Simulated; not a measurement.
Level of theory: DFT PBE, scalar-relativistic, plane waves, PAW. Settings: cutoff 420 eV, Γ-centred meshes spaced at most about 0.3 Å⁻¹, and about 0.25 Å⁻¹ or finer for metals (2π included), Gaussian smearing. Collinear spin in cells that started with moments and kept them past the coarse steps, no spin elsewhere.

Each of these unrelaxed guesses is relaxed in cell and atoms within its symmetry. A guess keeps its type if space group and coordination stay and the shape of the cell changes little (axis ratios within about 15 %, angles within 6°); the volume may change.

1. NaWF3 (collinear spin from parallel moments)

Space group P6/mmm (No. 191). a = 4.100 Å, b = 4.100 Å, c = 5.379 Å, α = 90.00°, β = 90.00°, γ = 120.00°
```tsv
atom	site	symmetry	x	y	z
Na	1b	6/mmm	0.0000	0.0000	0.5000
W	1a	6/mmm	0.0000	0.0000	0.0000
F	3g	mmm	0.5000	0.0000	0.5000
```

2. ZrB3As4

Space group Pm (No. 6). a = 3.882 Å, b = 3.480 Å, c = 9.969 Å, α = 90.00°, β = 91.45°, γ = 90.00°
| atom | site | symmetry | x | y | z |
| --- | --- | --- | --- | --- | --- |
| Zr | 1a | m | 0.6031 | 0.0000 | 0.6184 |
| B | 1a | m | 0.8947 | 0.0000 | 0.1173 |
| B | 1b | m | 0.4005 | 0.5000 | 0.3847 |
| B | 1b | m | 0.1033 | 0.5000 | 0.8817 |
| As | 1a | m | 0.5067 | 0.0000 | 0.8538 |
| As | 1a | m | 0.9896 | 0.0000 | 0.3509 |
| As | 1b | m | 0.4874 | 0.5000 | 0.1496 |
| As | 1b | m | 0.0148 | 0.5000 | 0.6436 |

Q: Which keep their type?

A: Guess 1 keeps its type.

```
guess  kept  start group  end group  V start (Å³/atom)  V end  b/a and c/a, end over start  nearest neighbours start  nearest neighbours end
    1   yes       P6/mmm     P6/mmm               15.7   23.3                   1.00, 0.99            F 6, Na 6, W 2          F 6, Na 6, W 2
    2    no           Pm         Pm               16.8   15.8                   0.86, 0.80           As 3, B 3, Zr 3   As 1/3/4, B 3/4, Zr 9
```

Neighbours count within 15 % of an atom's shortest distance; end groups are read at 0.02 Å (0.05 Å in metals).

These runs have no spin–orbit coupling, which can matter for W. The magnetic state reached may not be the lowest. Cells relaxed within their symmetry can be saddle points.

In counts of neighbours, a slash parts the counts of unlike sites.

Time and hardware: of two of the runs behind this (PBE cell relaxation; inputs of 5 to 8 atoms), the shorter took 3.7 min of wall time and the longer 11 min, on one thread of AMD EPYC 7B13 (Zen 3). Launch command: `dft run input.yaml --threads 1 --pin off --max-ram 2560MiB --backend cpu --events-out ev --progress --plain --runs-dir out`. The hosts were shared, so the times are rough. The program was a development build.
